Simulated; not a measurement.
## Na started in the widest void in wurtzite CdSe, 97 atoms, charge +1

All numbers come from an electronic-structure code (PAW, plane waves, no spin–orbit coupling) at the single k point (¼, ¼, ¼) without its symmetry partners. The atoms were relaxed with PBEsol in a fixed cell; other functionals are single points on those atoms unless said otherwise. The valence top and gap of the host come from its small cell on a dense mesh, with the band extrema sought between the mesh points, lined up by the mean potential, PBEsol gap 0.54 eV, HSE06 gap 1.61 eV. The charge correction uses an assumed dielectric constant of 9.5.

Relaxed structure:

```
Cd Se Na
1.0
    12.90667    0.00000    0.00000
     0.00000   14.90334    0.00000
     0.00000    0.00000   14.04153
Cd Se Na
48 48 1
Direct
  0.00048 0.16585 0.99876
  0.00199 0.16279 0.50067
  0.33311 0.16586 0.99879
  0.33153 0.16295 0.50058
  0.16678 0.41731 0.99803
  0.16652 0.42006 0.50170
  0.99984 0.66691 0.00178
  0.99840 0.66604 0.50004
  0.66677 0.16697 0.00127
  0.66673 0.16873 0.50021
  0.50011 0.41676 0.00169
  0.48468 0.40875 0.49420
  0.33374 0.66692 0.00170
  0.33519 0.66588 0.50008
  0.16682 0.91636 0.00001
  0.16692 0.91295 0.49973
  0.83341 0.41676 0.00174
  0.84883 0.40872 0.49406
  0.66682 0.66685 0.00199
  0.66663 0.68326 0.49427
  0.49965 0.91718 0.99918
  0.49702 0.92012 0.50069
  0.83399 0.91722 0.99917
  0.83652 0.92010 0.50069
  0.16676 0.08236 0.24922
  0.16677 0.08291 0.74951
  0.00122 0.33253 0.24414
  0.00204 0.33217 0.75144
  0.49992 0.08382 0.24925
  0.49990 0.08299 0.75053
  0.33218 0.33259 0.24432
  0.33128 0.33211 0.75136
  0.16669 0.58385 0.24983
  0.16671 0.58449 0.75174
  0.99991 0.83348 0.24975
  0.00075 0.83373 0.75100
  0.83354 0.08381 0.24925
  0.83359 0.08302 0.75054
  0.66669 0.33365 0.25239
  0.66673 0.33020 0.75278
  0.50038 0.58335 0.25279
  0.49716 0.58506 0.75298
  0.33357 0.83340 0.24974
  0.33262 0.83368 0.75095
  0.83305 0.58337 0.25297
  0.83643 0.58508 0.75299
  0.66671 0.83508 0.24479
  0.66672 0.83611 0.75176
  0.00060 0.16549 0.18633
  0.99993 0.16661 0.68787
  0.33296 0.16557 0.18637
  0.33365 0.16659 0.68781
  0.16677 0.41814 0.18555
  0.16671 0.41781 0.68871
  0.99903 0.66627 0.18959
  0.00077 0.66726 0.68784
  0.66677 0.16780 0.18908
  0.66678 0.16576 0.68777
  0.50051 0.41704 0.18962
  0.49944 0.41646 0.68649
  0.33446 0.66623 0.18951
  0.33280 0.66718 0.68787
  0.16681 0.91576 0.18763
  0.16674 0.91646 0.68740
  0.83297 0.41708 0.18967
  0.83407 0.41648 0.68638
  0.66679 0.66658 0.18992
  0.66681 0.66773 0.68661
  0.49901 0.91758 0.18676
  0.49955 0.91643 0.68805
  0.83452 0.91758 0.18675
  0.83395 0.91647 0.68806
  0.16670 0.07930 0.43702
  0.16673 0.08266 0.93692
  0.00945 0.32791 0.43279
  0.99938 0.33341 0.93830
  0.50039 0.08582 0.43719
  0.50069 0.08381 0.93781
  0.32377 0.32810 0.43294
  0.33400 0.33341 0.93825
  0.16665 0.58483 0.43791
  0.16670 0.58449 0.93886
  0.99877 0.83226 0.43763
  0.00006 0.83294 0.93830
  0.83291 0.08580 0.43720
  0.83270 0.08383 0.93781
  0.66663 0.33750 0.44175
  0.66669 0.33384 0.93913
  0.50409 0.58142 0.44214
  0.50037 0.58332 0.93937
  0.33474 0.83208 0.43762
  0.33341 0.83295 0.93826
  0.82928 0.58151 0.44231
  0.83310 0.58330 0.93937
  0.66670 0.84440 0.43333
  0.66674 0.83303 0.93869
  0.66676 0.50055 0.58469
```

Chemical potentials μ are those of reference phases of the elements at zero temperature by the same functional (the usual solids, diamond for C, grey Sn, and the molecules H2, N2, O2, F2, Cl2, Br2 and S8).

| functional | E(defect) − E(host) − Σ nμ + q·E_VBM (eV) | monopole (eV) | alignment (eV) | formation energy at E_F = VBM (eV) | moment (μB) | wall time, shared host |
| --- | --- | --- | --- | --- | --- | --- |
| PBEsol | -1.84 | 0.15 | 0.04 | -1.65 | 0 (no spin) | 19 s on NVIDIA GB300 (relaxation) |

(1) Estimate the formation energy and moment that HSE06 gives on these atoms.

HSE06 one-electron levels near the gap (the ten most localised at most), from the host's valence top, not corrected for the charge's images:

| level (eV) | spin | filling | atoms sharing it | element of the atom with most weight |
| --- | --- | --- | --- | --- |
| -0.18 | both | 2.00 | 64.3 | spread |
| -0.10 | both | 2.00 | 63.6 | spread |

All elements are taken at their own reference at once; growth conditions shift these energies, within the limits that competing phases set.

One k point and a cell of this size can leave errors of several tenths of an eV in such numbers.

Results:

(1) -2.04 eV at E_F = VBM (-2.23 eV before the monopole term 0.15 eV and the alignment 0.04 eV), moment 0 (no spin).
